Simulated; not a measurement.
Level of theory: DFT PBE, scalar-relativistic, plane waves, PAW. All cells share a 420 eV cutoff and Γ-centred k meshes spaced about 0.3 Å⁻¹ or finer (0.25 for metals, 2π included). No spin polarisation.

All energies are static (0 K, no zero-point motion).

Compare these two cells of Sr2Al2O, each relaxed at this level.

A.

```
CELL_PARAMETERS angstrom
-1.65329 2.09419 9.29417
1.65329 -2.09419 9.29417
1.65329 2.09419 -9.29417
ATOMIC_POSITIONS crystal
Sr 0.90808 0.40808 0.50000
Sr 0.09192 0.59192 0.50000
Al 0.28066 0.78066 0.50000
Al 0.71934 0.21934 0.50000
O 0.00000 0.00000 0.00000
```

B.

```
CELL_PARAMETERS angstrom
3.73528 0.00000 0.00000
-1.86764 3.23485 0.00000
0.00000 0.00000 9.91566
ATOMIC_POSITIONS crystal
Sr 0.66667 0.33333 0.84994
Sr 0.33333 0.66667 0.15006
Al 0.66667 0.33333 0.41081
Al 0.33333 0.66667 0.58919
O 0.00000 0.00000 0.00000
```

Question: Which is lower in energy, and by how much?

Answer: A is lower, by 14 meV/atom. A has space group Immm (No. 71), 25.7 Å³/atom and no gap on its mesh; B has space group P-3m1 (No. 164), 24.0 Å³/atom and no gap. Counting Al or Sr atoms around O (for each partner element, those within 1.25 times its shortest distance or 1.15 times the sum of covalent radii, where it is the nearest in units of that sum or under 1.3), A has O 4 and B has O 6. The lower one is the more open, so pressure narrows the difference. In A, Sr has 2 O at 2.38 Å, 3 Sr at 3.31–3.42 Å, 5 Al at 3.51–3.57 Å and 2 Sr at 4.19 Å; around Al lie 4 Al at 2.90 Å, 2 Al at 3.31 Å and 5 Sr at 3.51–3.57 Å; around O lie 4 Sr at 2.38 Å. In B, Sr has 3 O at 2.62 Å, 3 Al at 3.37 Å and 9 Sr at 3.68–3.74 Å; Al is surrounded by 3 Al at 2.79 Å and 3 Sr at 3.37 Å; O is surrounded by 6 Sr at 2.62 Å. Both come from trial cells of a structure search, whose lowest cell (P2/m, 27.2 Å³/atom) lies 82 meV/atom below the lower of the two.

For metals, differences of a few meV/atom aren't resolved. A magnetic state wasn't ruled out in cells without spin, among them P-3m1. Trial moments fell under 0.15 μB along the way in Immm and P-3m1; another start might hold them. With atoms moved at random, A came back. B had no clear such test and can be a saddle point. Some structure types and database cells were kept out of the candidates from the start, so a known form may be missing.

Wall-clock times, where recorded: PBE single point (4 runs, 5 atoms), 3.6 to 12 s each; PBE cell relaxation (3 runs, 5 to 10 atoms), 41 s to 4.9 min each. They ran on one thread of AMD EPYC 9R45 (Zen 5). Launch command: `dft run input.yaml --threads 1 --pin off --max-ram 2560MiB --backend cpu --events-out ev --progress --plain --runs-dir out`. This isn't a like-for-like benchmark. The hosts were shared with other jobs. The program was a development build.
